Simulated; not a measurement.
LiH (zincblende) at its r2SCAN geometry, run in a plane-wave code at 3 levels of theory. (Calculated; spin-unpolarised; the phase may be known or hypothetical.)

The LDA input:
```yaml
crystal:
  lattice:
    - [0.0, 2.1451220264, 2.1451220264]
    - [2.1451220264, 0.0, 2.1451220264]
    - [2.1451220264, 2.1451220264, 0.0]
  atoms:
    - { symbol: Li, position: [0.0, 0.0, 0.0] }
    - { symbol: H, position: [0.25, 0.25, 0.25] }
kpoints:
  mp_grid: { grid: [10, 10, 10] }
  band_path:
    path:
      - [0.0, 0.0, 0.0]
      - [-0.5, -0.5, 0.0]
      - [-0.375, -0.375, 0.25]
      - [-0.375, 0.0, 0.375]
      - [0.0, 0.0, 0.5]
      - [-0.5, -0.25, 0.25]
      - [0.25, -0.5, -0.25]
      - [-0.15, -0.075, 0.425]
    npoints: 1
hamiltonian:
  xc: lda
scf:
  occupations: { method: fixed }
  n_extra_bands: 4
output:
  forces: true
  stress: true
  eigenvalues: true
```

Main results, then, where recorded, the levels near the gap in eV from the Fermi energy (columns number the bands from 0), one row a point of the path (Γ, X, U, K, L, W, W, L–W (0.30)):
```
Crystal: 2 atoms, lattice volume = 19.742 Å³
Symmetry: 24 space group operations
Space group: F-43m (ITA 216)
```
```
Basis set: ecut = 420 eV, 387 PW (Γ)
k-points: 47 of 1000 (time reversal used)
SCF converged after 6 iterations
Free energy (F): -218.057468 eV
Fermi energy:    -1.244072 eV
--- Stress (GPa, compression-positive) ---
       -2.079073       0.000000       0.000000
        0.000000      -2.079073       0.000000
        0.000000       0.000000      -2.079073
  P = ⅓ Tr σ = -2.0791 GPa (-20.791 kbar)
```
```tsv
band_0	band_1	band_2	band_3	band_4
-42.418	-3.750	13.109	16.816	16.816
-42.384	-0.346	6.967	9.754	10.401
-42.385	-0.134	5.311	8.238	11.340
-42.385	-0.134	5.311	8.238	11.340
-42.392	-1.078	3.976	14.670	14.670
-42.384	0.042	6.042	6.606	10.765
-42.384	0.042	6.042	6.606	10.765
-42.391	-0.880	4.147	12.526	13.373
```

The LDA gap is indirect, 3.93 eV (W to L), below the direct gap of 5.02 eV at L–W (0.40 of the way from L).

**Question.** Another run on the same cell gave
```
Basis set: ecut = 500 eV, 531 PW (Γ)
k-points: 47 of 1000 (time reversal used)
SCF converged after 6 iterations
Free energy (F): -221.915251 eV
Fermi energy:    -1.440216 eV
--- Stress (GPa, compression-positive) ---
        0.045651       0.000000       0.000000
        0.000000       0.045651       0.000000
        0.000000       0.000000       0.045651
  P = ⅓ Tr σ = 0.0457 GPa (0.457 kbar)
```
```tsv
band_0	band_1	band_2	band_3	band_4
-44.582	-3.745	14.109	18.716	18.716
-44.552	-0.294	7.786	10.807	11.547
-44.552	-0.126	6.261	9.144	12.537
-44.552	-0.126	6.261	9.144	12.537
-44.559	-1.043	4.754	16.164	16.164
-44.552	0.035	7.091	7.509	11.745
-44.552	0.035	7.091	7.509	11.745
-44.557	-0.851	4.956	13.676	14.693
```
Which level of theory and mesh gave it?

**Answer.** It is r2SCAN, on 10×10×10; the blocks that differ from the first input, but for the band path:
```yaml
hamiltonian:
  xc: r2scan
```
The r2SCAN gap is indirect, 4.72 eV (W to L), below the direct gap of 5.80 eV at L. The mean stress is close to zero (0.05 GPa).

**Question.** In the first input these blocks are replaced (the band path and keys that only write files left aside):
```yaml
kpoints:
  mp_grid: { grid: [8, 8, 8] }
hamiltonian:
  xc: r2scan0
```
What comes out?

**Answer.**
```
Basis set: ecut = 500 eV, 531 PW (Γ)
k-points: 29 of 512 (time reversal used)
hybrid outer 1: dexx = +2.964e-4 eV, tail = 4.58e-7 eV
hybrid outer 2: dexx = +4.480e-9 eV, tail = 6.51e-9 eV, Δε = 3.19e-4 eV
hybrid SCF converged: 2 outer / 8 inner (+2 warm-up)
Free energy (F): -221.910797 eV
Fermi energy:    -2.459056 eV
--- Stress (GPa, compression-positive) ---
       -0.219425       0.000000       0.000000
        0.000000      -0.219425       0.000000
        0.000000       0.000000      -0.219425
  P = ⅓ Tr σ = -0.2194 GPa (-2.194 kbar)
```
```tsv
band_0	band_1	band_2	band_3	band_4
-47.234	-4.232	15.998	20.587	20.587
-47.201	-0.366	9.440	12.490	13.417
-47.201	-0.178	7.881	10.848	14.422
-47.201	-0.178	7.881	10.848	14.422
-47.209	-1.189	6.309	18.118	18.118
-47.201	0.000	8.733	9.178	13.576
-47.201	0.000	8.733	9.178	13.576
-47.207	-0.976	6.520	15.527	16.595
```
With r2SCAN0 the valence top lies at W and the conduction bottom at L, 6.31 eV higher; the smallest vertical gap, at L–W (0.30 of the way from L), is 7.50 eV. The mean stress, -0.2 GPa, is small, and the program warns that its thresholds are loose for a hybrid's stress.

The hybrids run on coarser meshes, which limits their stresses and small splittings of levels.

Totals of different functionals can't be compared.

The meshes of the hybrids are coarse, so their gaps aren't converged to the digits shown.

Timing: 6 timed runs behind this (inputs of 2 atoms) took 0.31 to 14 s of wall time each (median 0.74 s), on 2 threads of AMD EPYC 9R45 (Zen 5). For example: LDA single point, 0.31 s; r2SCAN single point, 0.58 s; r2SCAN relaxation, 0.9 s; r2SCAN0 single point, 14 s. Launch command: `dft run input.yaml --threads 2 --pin off --max-ram 2211MiB --backend cpu --events-out ev --progress --plain --runs-dir out`. This isn't a like-for-like benchmark. The hosts were shared, so the times are rough. The program was a development build.
